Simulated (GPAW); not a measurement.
The system is CrO2.

```
Cr O
1.0
     0.00000    2.33684    2.33684
     2.33684    0.00000    2.33684
     2.33684    2.33684    0.00000
Cr O
1 2
Cartesian
  0.0000 0.0000 0.0000
  1.1684 1.1684 1.1684
  3.5053 3.5053 3.5053
```

Measurements of this composition are mostly on another form, of space group No. 136.

Base run:

- Program: GPAW 26.7.0
- Functional: PBEsol
- Potentials or basis: PAW data sets generated in the run's folder for this functional
- Cutoff: 800 eV
- Basis: pw
- k mesh: 7 × 7 × 7
- Occupations: gaussian, width 0.05 eV
- Spin: collinear spin, zero start
- Starting moments: [0.0, 0.0, 0.0] μB
- Hubbard terms: Cr d U = 5 eV

Its results: band gap on the k mesh none (metal or under the smearing width); pressure 1.9 GPa; net moment 0.00 μB per cell.

Task: The run is repeated on the same cell with these changes: hubbard terms from Cr d U = 5 eV to Cr d U = 8 eV. What comes out?

Result: Band gap on the k mesh none (metal or under the smearing width); pressure 37.8 GPa; net moment 0.00 μB per cell.

Caveats: the run has no moments, though such compounds are often magnetic; a magnetic state may lie lower; the pressure on the cell as given is tens of GPa (some runs).

Time and hardware: of two timed runs behind this (PBEsol+U single point; inputs of 3 atoms), the shorter took 55 s of wall time and the longer 57 s, on one thread of Arm Neoverse V1. The hosts were shared with other jobs.
